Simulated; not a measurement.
**Notes on CsYS2**

```yaml
crystal:
  lattice:
    - [4.05857, 0.00000, 0.00000]
    - [-2.02929, 3.51483, 0.00000]
    - [-2.02929, 1.17161, 7.63556]
  atoms:
    - { symbol: Y, position: [0.50000, 0.50000, 0.50000] }
    - { symbol: Cs, position: [0.00000, 0.00000, 0.00000] }
    - { symbol: S, position: [0.23090, 0.76910, 0.69270] }
    - { symbol: S, position: [0.76910, 0.23090, 0.30730] }
```

The numbers come from plane-wave PAW DFT: PBE, no spin polarisation, 420 eV, 7×7×7 Γ-centred k points, fermi-dirac occupations (width 0.1 eV). Nothing was relaxed.

- Formation energy: -1.83 eV an atom against the elements' usual phases (free molecules for gases, crystals otherwise, with no correction for O₂ or N₂), so it is bound against them; other compounds may still compete. Relaxing would lower it.
- Stress: The pressure is 3.3 GPa (compression positive), so with the atoms held at these fractions the cell would first expand. The principal stresses 2.4, 2.4, 5.2 GPa differ, so its shape would change too.
- Electronic structure: The gap is 2.02 eV, indirect (the least direct gap found is 2.50 eV). A semilocal functional usually gives too small a gap.
- Charges: Bader charges in e: Cs +0.75, Y +1.95, S -1.35. In the mean Y gives up most and S takes most.
- Forces: The largest is on S4 (and as large on other atoms): 0.44 eV/Å, components (0.00, 0.00, 0.44). It makes 58° with the line to a nearest neighbour, Y1 at 2.77 Å.

Origin: a known structure type with other elements, at an estimated volume, so it need not be a known compound.

Run time: the run behind this (4 atoms in its input) needed 27 s (wall time) on one thread (processor not recorded). The program was a development build.
